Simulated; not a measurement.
## Trial structures of Ru₂F: starts and ends

Computed with DFT PBE, scalar-relativistic, plane waves, PAW. Settings: cutoff 420 eV, Γ-centred meshes spaced at most about 0.3 Å⁻¹, and about 0.25 Å⁻¹ or finer for metals (2π included), Gaussian smearing. No spin polarisation in the final relaxations.

Each guess was relaxed in cell and atoms at zero pressure, within the symmetry of its start. Temperature and zero-point effects are left out. Coordination counts F atoms around Ru (those within 1.25 times the shortest such distance or 1.15 times the sum of covalent radii; a plus sign parts nearer from farther groups; the shortest distance is added where it is long for a bond).

```csv
guess,made from,start group,V start (Å³/atom),end group,V end (Å³/atom),coordination at the end,gap on mesh (eV),E over the lowest end (meV/atom)
1,TmMg2 type,P-3m1,16.7,P-3m1,12.5,Ru 3+3 from 2.4 Å,0,0
2,TiH2 type,I4/mmm,10.3,I4/mmm,13.7,Ru 4,0,1024
3,LaH2 type,Fm-3m,12.4,?,?,?,?,?
4,CeCo2 type,Fd-3m,11.5,Fd-3m,15.1,Ru 6 from 3.0 Å,0,863
5,DyCd2 type,P6/mmm,12.6,P6/mmm,13.3,Ru 6 from 2.8 Å,0,308
```

Guess 3 as it starts:

```
CELL_PARAMETERS angstrom
0.00000 2.65192 2.65192
2.65192 0.00000 2.65192
2.65192 2.65192 0.00000
ATOMIC_POSITIONS crystal
Ru 0.75000 0.75000 0.75000
Ru 0.25000 0.25000 0.25000
F 0.00000 0.00000 0.00000
```

Task: Predict the end of this guess and its energy over the lowest end.

Result: It ends in the anti-fluorite type, space group Fm-3m (No. 225), with a = 5.480 Å, 13.7 Å³/atom and no gap. It lies 1.02 eV/atom over the lowest end, above guess 4 and within the noise of guess 2. Counting F atoms around Ru, this end has Ru 4 and the lowest (guess 1) has Ru 3+3 from 2.4 Å.

```cif
data_structure
_symmetry_space_group_name_H-M 'Fm-3m'
_symmetry_Int_Tables_number 225
_cell_length_a 5.4800
_cell_length_b 5.4800
_cell_length_c 5.4800
_cell_angle_alpha 90.000
_cell_angle_beta 90.000
_cell_angle_gamma 90.000
_cell_volume 164.57
loop_
_atom_site_label
_atom_site_type_symbol
_atom_site_symmetry_multiplicity
_atom_site_Wyckoff_symbol
_atom_site_fract_x
_atom_site_fract_y
_atom_site_fract_z
_atom_site_occupancy
Ru1 Ru 8 c 0.25000 0.25000 0.75000 1
F1 F 4 a 0.00000 0.00000 0.00000 1
```

The zero of energy is the elements' standard structures at the same level (F₂ as a molecule); no fitted shifts are applied.

Task: Is the lowest end bound against the elements?

Result: No: its formation energy is +0.07 eV/atom. A positive value: parting into the elements would lower its energy.

For metals, differences of a few meV/atom aren't resolved. In P-3m1, P6/mmm, Fm-3m, I4/mmm an odd number of electrons in the primitive cell allows no gap without spin; a larger cell or a magnetic state could open one. With atoms moved at random, P-3m1 came back. Other cells relaxed within their symmetry can be saddle points. A lower structure may well exist outside this small set. Some structure types and database cells were kept out of the candidates from the start, so a known form may be missing.

Timing: 5 of the runs behind this (PBE cell relaxation; inputs of 3 to 6 atoms) needed 16 to 57 s of wall time each (median 30 s), on one thread of Intel Xeon Platinum 8488C (Sapphire Rapids). Launch command: `dft run input.yaml --threads 1 --pin off --max-ram 2560MiB --backend cpu --events-out ev --progress --plain --runs-dir out`. The hosts were shared with other jobs. The program was a development build.
